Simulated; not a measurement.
## Which arrangement of a defect in corundum Al2O3 is lowest?

Calculated with an electronic-structure code (density functional theory, PAW, plane waves); no spin–orbit coupling unless a column names it. Supercell Al47O71, charge 0, a = 9.548 Å, b = 9.548 Å, c = 13.014 Å, α = 90.00°, β = 90.00°, γ = 120.00°, the single k point (¼, ¼, ¼) without its symmetry partners. All starts hold the same atoms, so total energies compare directly. Each was relaxed with PBEsol in a fixed cell; other functionals are single points on PBEsol atoms.

Starts (places in fractions of the cell):
- start 1: an Al vacancy and an O vacancy, 1.97 Å apart on the ideal sites at (0.500, 0.500, 0.352; 0.653, 0.500, 0.250)
- start 2: an Al vacancy and an O vacancy, 1.86 Å apart on the ideal sites at (0.500, 0.500, 0.352; 0.667, 0.680, 0.417)
- start 3: an Al vacancy and an O vacancy, 3.23 Å apart on the ideal sites at (0.500, 0.500, 0.352; 0.167, 0.180, 0.417)
- start 4: an Al vacancy and an O vacancy, 7.12 Å apart on the ideal sites at (0.500, 0.500, 0.352; 0.014, 0.680, 0.917)

Q: Which start is likely to end lowest, and by about how much?

A: PBEsol: start 2, by 0.74 eV over the next; r²SCAN: start 2, by 0.78 eV over the next.

```csv
start,PBEsol energy above the lowest (eV),r²SCAN energy above the lowest (eV),"moment (μB; PBEsol, r²SCAN)",nearest atoms at the end (Å)
start 1,0.74,0.78,1.0; 1.0,"O 1.98, O 2.02, O 2.03, O 2.05"
start 2,0.00,0.00,1.0; 1.0,"O 1.99, O 2.01, O 2.07, O 2.10"
start 3,1.65,1.72,1.0; 1.0,"O 2.00, O 2.02, O 2.03, O 2.10"
start 4,2.08,2.14,1.0; 1.0,"O 1.99, O 2.01, O 2.02, O 2.12"
```

The functionals agree on the lowest. By r²SCAN the Boltzmann weight of the second against the lowest is about 0.0001 at 1000 K, before site counts and vibrations. By r²SCAN, against the pair started farthest apart (start 4), the nearest (start 2) lies 2.14 eV lower; the far pair isn't yet free of its partner and images.

Nearest atoms count from the first placed atom, else from the first vacant site. Each end is a point of small forces, not tested as a minimum, and a lower structure may exist that no start reached.

Wall time of the runs with 118 atoms in the input: r2SCAN single point (4 runs), 7.2 to 9.4 s each; PBEsol relaxation (4 runs), 8.2 to 11 s each. They ran on one NVIDIA GB200 GPU, with 8 threads of Arm Neoverse V2. Launch command: `dft run in.yaml --threads 8 --pin off --max-ram 118750MiB --runs-dir r --events-out ev --progress --plain --backend cuda --devices 0, --max-vram 170GiB`. This isn't a like-for-like benchmark. The hosts were shared, and the program was a development build.
